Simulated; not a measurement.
Method: DFT PBE, scalar-relativistic, plane waves, PAW. All cells share a 420 eV cutoff and Γ-centred k meshes spaced at most about 0.3 Å⁻¹ (about 0.25 or finer for metals, 2π included). No spin polarisation.

These are static total energies at zero pressure.

Task: Order these relaxed structures of Ti3W2 by energy, lowest first, with the energy over the lowest of them.
A.

```
Ti W
1.0
     4.59090    0.00000    0.00000
    -2.29545    3.97583    0.00000
     0.00000    0.00000    5.11637
Ti W
3 2
Cartesian
  0.0000 0.0000 0.0000
  0.0000 2.6506 3.2229
  2.2954 1.3253 1.8934
  0.0000 2.6506 0.5781
  2.2954 1.3253 4.5382
```

B.

```
Ti W
1.0
    -1.57465    1.57465    8.43126
     1.57465   -1.57465    8.43126
     1.57465    1.57465   -8.43126
Ti W
3 2
Direct
  0.00000 0.00000 0.00000
  0.60778 0.60778 0.00000
  0.39222 0.39222 0.00000
  0.20441 0.20441 0.00000
  0.79559 0.79559 0.00000
```

Result: B (0 meV/atom), A (405 meV/atom). Forms: B I4/mmm; A P-3m1. Counting all near atoms (those within 1.25 times the shortest distance at each site; a plus sign parts nearer from farther groups; a slash parts the counts of unlike sites): B has Ti 13/14, W 8+5; A has Ti 2+6/6+6, W 11. Both come from invented guesses. The lowest form computed isn't among them: it has Ti and W ordered on bcc sites, space group R-3m (No. 166), 16.3 Å³/atom and lies 28 meV/atom below the best shown.

Spin–orbit coupling, which can matter for W, is left out. Cells relaxed within their symmetry can be saddle points. Some structure types and database cells were kept out of the candidates from the start, so a known form may be missing.
